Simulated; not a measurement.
All numbers below come from DFT PBE, scalar-relativistic, plane waves, PAW. Settings: cutoff 420 eV, Γ-centred meshes spaced at most about 0.3 Å⁻¹, and about 0.25 Å⁻¹ or finer for metals (2π included), Gaussian smearing. No spin polarisation.

Each guess is relaxed in cell and atoms at zero pressure, on a coarse mesh first where it starts far from rest and then on a converged one. The steps can't lower the symmetry of the start, but it can rise. Energies are static (0 K, no zero-point motion).

Two unrelaxed guesses for YLu2F3:

Guess 1.

Space group Cmmm (No. 65). a = 6.187 Å, b = 9.435 Å, c = 3.079 Å, α = 90.00°, β = 90.00°, γ = 90.00°
```json
{"atom": "Y", "site": "2b", "symmetry": "mmm", "x": "0.5000", "y": "0.0000", "z": "0.0000"}
{"atom": "Lu", "site": "4i", "symmetry": "m2m", "x": "0.5000", "y": "0.2844", "z": "0.0000"}
{"atom": "F", "site": "2a", "symmetry": "mmm", "x": "0.0000", "y": "0.0000", "z": "0.0000"}
{"atom": "F", "site": "4f", "symmetry": "..2/m", "x": "0.2500", "y": "0.7500", "z": "0.5000"}
```

Guess 2.

Space group P-4m2 (No. 115). a = 4.386 Å, b = 4.386 Å, c = 6.247 Å, α = 90.00°, β = 90.00°, γ = 90.00°
```
atom  site  symmetry       x       y       z
   Y    1d      -4m2  0.0000  0.0000  0.5000
  Lu    2g      2mm. 0.0000  0.5000  0.2679
   F    1b      -4m2  0.5000  0.5000  0.0000
   F    1a      -4m2  0.0000  0.0000  0.0000
   F    1c      -4m2  0.5000  0.5000  0.5000
```

Task: Where do they end, and which end is lower?

Result: Guess 2 ends lower, by 0.32 eV/atom. Guess 1: Cmmm at 15.0 Å³/atom → Cmmm at 20.9 Å³/atom; Guess 2: P-4m2 at 20.0 Å³/atom → P-4m2 at 19.6 Å³/atom. Counting F atoms around Lu and Y (those within 1.25 times the shortest such distance or 1.15 times the sum of covalent radii, 1.27 where that leaves under three), the end of guess 1 has Y 2, Lu 5 and the end of guess 2 has Y 4, Lu 4. End of guess 1. Conventional cell: a = 5.442 Å, b = 11.764 Å, c = 3.918 Å. Y has 2 F at 2.72 Å and 6 Lu at 3.51–3.61 Å; around Lu lie 5 F at 2.37–2.45 Å, 2 Lu at 2.95 Å and 3 Y at 3.51–3.61 Å; F on a site of symmetry mmm has 2 Lu at 2.37 Å and 2 Y at 2.72 Å; 1 more site not described. End of guess 2. Conventional cell: a = 3.503 Å, c = 9.579 Å. Y has 4 F at 2.48 Å, 4 Y at 3.50 Å and 4 Lu at 3.64 Å; Lu has 4 F at 2.37 Å, 4 Lu at 3.50 Å, 2 F at 3.64 Å and 2 Y at 3.64 Å; around F on its first site lie 4 Lu at 2.37 Å and 4 F at 2.48 Å; 2 more sites not described.

Ends held by symmetry can be saddle points. Neither end is the lowest form computed: that has space group R-3m (No. 166) and lies 17 meV/atom below the better end. Some structure types and database cells were kept out of the candidates from the start, so a known form may be missing.
